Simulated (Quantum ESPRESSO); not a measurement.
TaTe:

```
Ta Te
1.0
     3.61695    0.00000    0.00000
     0.00000    3.61695    0.00000
     0.00000    0.00000    3.61695
Ta Te
1 1
Cartesian
  0.0000 0.0000 0.0000
  1.8085 1.8085 1.8085
```

The cell was built by a generator and needn't be a form met in nature.

```yaml
Program: Quantum ESPRESSO 7.5
Task: phonon dispersion
Functional: LDA
Potentials_or_basis: GBRV 1.5 LDA
Cutoff: 762 eV
Density_cutoff: 6095 eV
k_mesh: 4 × 4 × 4, shifted
Occupations: fermi-dirac, width 0.05 eV
Spin: no spin polarisation
Form_of_the_LDA_correlation: PZ81
Mixing_beta: 0.5
Most_SCF_iterations: 120
SCF_threshold: 4e-10 Ry
q_mesh: 2 × 2 × 2
```

The cell and the atoms were relaxed first, to 19.15 Å³/atom (a = 3.371 Å, b = 3.371 Å, c = 3.371 Å, α = 90.00°, β = 90.00°, γ = 90.00°), and the response was taken there.

Q: Is this structure dynamically stable at this level, and how far does the spectrum reach?

A: Yes, as far as this q mesh shows: no mode on the path is imaginary. The highest frequency is 176 cm⁻¹.

Phonon frequencies at the corners of the path (cm⁻¹, interpolated; i marks imaginary ones):
| point | frequencies |
| --- | --- |
| Γ | 0 0 0 130 130 130 |
| X | 22 112 112 121 121 176 |
| M | 53 53 89 101 172 172 |
| R | 40 40 40 164 164 164 |

Harmonic thermodynamics per atom at this volume (zero-point energy 19.9 meV, Debye temperature from the second moment 215 K):
| T (K) | free energy (meV) | entropy (k_B) | heat capacity Cv (k_B) |
| --- | --- | --- | --- |
| 50 | 18.6 | 0.93 | 1.51 |
| 100 | 11.4 | 2.33 | 2.43 |
| 200 | -17.3 | 4.17 | 2.84 |
| 298.15 | -57.8 | 5.33 | 2.92 |
| 500 | -164.8 | 6.85 | 2.97 |
| 800 | -361.5 | 8.25 | 2.99 |

A q mesh this small can miss soft modes between its points.

Caveat: the k mesh is coarse (spacing up to 0.43 Å⁻¹), so the values aren't converged; the mesh is thin for the phonons of a metal; the volume moved by over 15 % at a fixed basis, so the end points are rough; the q mesh is small, so phonon branches between its points and thermal values are rough.

Timing: the Quantum ESPRESSO run behind this took 14 min (wall time) on one thread of Intel Xeon at 2.5 GHz (Skylake/Cascade Lake). The host was shared with other jobs, which can slow a run.
